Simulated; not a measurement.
An Al vacancy and a N vacancy, 4.77 Å apart on the ideal sites in zincblende AlN, 62 atoms, charge 0

All numbers come from an electronic-structure code (PAW, plane waves, no spin–orbit coupling) at the single k point (¼, ¼, ¼) without its symmetry partners. The atoms were relaxed with PBEsol in a fixed cell; other functionals are single points on those atoms unless said otherwise. The valence top and gap of the host come from its small cell on a dense mesh, with the band extrema sought between the mesh points, lined up by the mean potential, PBEsol gap 3.19 eV, r²SCAN gap 3.94 eV.

Cell: a = 8.755 Å, b = 8.755 Å, c = 8.755 Å, α = 90.00°, β = 90.00°, γ = 90.00°.

Nearest atoms after relaxation, from the placed atom (for vacancies from the middle of the vacant sites): N at 0.87 Å, Al at 0.88 Å, Al at 2.39 Å, Al at 2.40 Å, N at 2.41 Å, N at 2.42 Å, Al at 3.22 Å, Al at 3.23 Å.

Chemical potentials μ are those of reference phases of the elements at zero temperature by the same functional (the usual solids, diamond for C, grey Sn, and the molecules H2, N2, O2, F2, Cl2, Br2 and S8).

| functional | E(defect) − E(host) − Σ nμ + q·E_VBM (eV) | monopole (eV) | alignment (eV) | formation energy at E_F = VBM (eV) | moment (μB) | wall time, shared host |
| --- | --- | --- | --- | --- | --- | --- |
| PBEsol | 12.41 | 0.00 | 0.00 | 12.41 | 0 (no spin) | 51 s on 7 threads of Neoverse-V2 (relaxation) |
| r²SCAN | 13.15 | 0.00 | 0.00 | 13.15 | 0 (no spin) | 20 s on 7 threads of Neoverse-V2 |

r²SCAN one-electron levels near the gap (the ten most localised at most), from the host's valence top:

| level (eV) | spin | filling | atoms sharing it | element of the atom with most weight |
| --- | --- | --- | --- | --- |
| -0.23 | both | 2.00 | 25.0 | spread |
| -0.14 | both | 2.00 | 31.4 | spread |
| -0.13 | both | 2.00 | 13.2 | N |
| -0.02 | both | 2.00 | 14.7 | N |
| -0.02 | both | 2.00 | 15.7 | N |
| 0.11 | both | 2.00 | 10.3 | N |
| 0.92 | both | 2.00 | 7.8 | N |
| 1.26 | both | 2.00 | 5.7 | N |
| 1.53 | both | 2.00 | 3.8 | N |
| 2.25 | both | 0.00 | 10.6 | Al |

All elements are taken at their own reference at once; growth conditions shift these energies, within the limits that competing phases set.

One k point and a cell of this size can leave errors of several tenths of an eV in such numbers.
